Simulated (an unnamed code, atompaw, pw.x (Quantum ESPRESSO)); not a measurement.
# H: does the PAW (atompaw) potential hold in the solid?

* Element: H (Z = 1)
* Generator: atompaw 4.2.0.5
* Type: PAW
* Functional: PBEsol
* Relativity: scalar-relativistic
* Frozen core: none
* Valence charge: 1
* Reference configuration: 1s1
* Partial waves: 1s (bound): rc 1.35 bohr; 1s channel at 0.75 Ry: rc 1.35 bohr; 2p channel at 0.05 Ry: rc 1.00 bohr
* Local potential: bessel scheme, radius 1.00 bohr
* Core correction: none
* Augmentation charge: besselshape compensation charge, radius 1.20 bohr; PAW radius 1.35 bohr; waves and projectors: custom polynom2 7 10 vanderbiltortho

Atomic tests: cutoffs needed: 10 Ry and 18 Ry (the cutoffs (Ry, on a coarse ladder) from which the occupation-weighted sum of valence levels, in a spherical-Bessel basis at the reference potential, stays within 10 and 1 mRy of its value at 400 Ry); ghost test: no extra level below or beside the all-electron valence levels (s, p, d, f tested) (spherical-Bessel basis up to 400 Ry, 20 bohr box); lowest eigenvalue of the overlap operator: 0.97 (s channel).

Crystal test: bcc H in pw.x 7.5, no spin, 18³ k-points, Fermi–Dirac smearing 0.01 Ry, cutoffs 40/400 Ry. The reference is all-electron LAPW (unnamed code) with the same functional, mesh and smearing; V0 and B0 come from Birch–Murnaghan fits to the pressures at five volumes. Errors are pseudo minus all-electron; Δ is the rms difference of the E(V) curves that follow from these fits, minima aligned, over ±6 % about the mean V0. Mesh and smearing are coarse, so the numbers serve the comparison and aren't converged zero-temperature values; the lattice is a test structure that the element need not adopt.

All-electron: a0 = 1.799 Å (V0 = 2.91 Å³/atom), B0 = 114.0 GPa.

Task: How far does the potential miss the all-electron equation of state?

Result: mean pressure error (GPa): +0.28; a0 (Å): 1.801; a0 error (%): +0.09; B0 error (%): +0.0; Δ (meV/atom): 0.2.

```csv
V (Å³/atom),P all-electron (GPa),P pseudo (GPa)
2.828,3.50,3.83
2.903,0.38,0.68
2.977,-2.42,-2.14
3.051,-4.93,-4.68
3.126,-7.19,-6.96
```

Task: At the middle volume, how do free energy and pressure move when the wave cutoff is lowered (ecutrho held at 400 Ry)?

Result:

| cutoff (Ry) | shift of F (meV/atom) | shift of P (GPa) |
| --- | --- | --- |
| 18 | +3.9 | -1.19 |
| 24 | +0.2 | -0.10 |
| 32 | +0.0 | -0.00 |

The run at the middle volume (195 k-points, 4 iterations) took about 2.5 s on one core of a shared host (Intel(R) Xeon(R) Platinum 8488C, 96 threads, 744 GiB, load 104).
